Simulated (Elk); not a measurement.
**Core holes on Si in elemental Si**

```
Si
1.0
     0.00000    2.73547    2.73547
     2.73547    0.00000    2.73547
     2.73547    2.73547    0.00000
Si
2
Cartesian
  4.7871 4.7871 4.7871
  0.6839 0.6839 0.6839
```

The cell is held at a set volume and isn't relaxed, so it needn't be at zero pressure.

Computed with Elk 11.2.3 (with local patches); functional PBE, scalar-relativistic. Settings: a Γ-centred 7×7×7 k mesh, Fermi–Dirac smearing of 0.027 eV, R·Kmax = 7, lmax = 8, sphere radii Si 2.12 bohr, no spin polarisation. Methods: all-electron APW+lo with Dirac cores.

Elk's basis wasn't converged run by run; on seven test crystals its gaps without spin–orbit coupling lay within 0.04 eV of a second all-electron code.

Part or all of an electron is taken from a core state of atom 1 (Si) and put into the lowest empty bands, so the cell stays neutral. The hole repeats at 3.9 Å and is shared by both spins, which makes its energy higher than that of a spin-polarised hole, most of all for deep s shells.

| hole | ground-state level below the valence top (eV) | ΔE per electron (eV) | level below the new Fermi level (eV) | valence charge drawn into the sphere (e) |
| --- | --- | --- | --- | --- |
| 0.50 in 2s | 133.80 | 139.28 | ? | 0.416 |
| 1.00 in 2s | 133.80 | 143.84 | ? | 0.879 |

Problem. What belongs in the row "1.00 in 2s", column "level below the new Fermi level (eV)"?

Solution. 152.63.

Problem. Fill in "level below the new Fermi level (eV)" for the row "0.50 in 2s".

Solution. 143.89.

Run times: 3 timed runs behind this (inputs of 2 atoms) needed 4.9 to 10 s of wall time each, on one thread of Arm Neoverse V1. Launch command: `OMP_NUM_THREADS=1 elk`. The hosts were shared with other jobs.
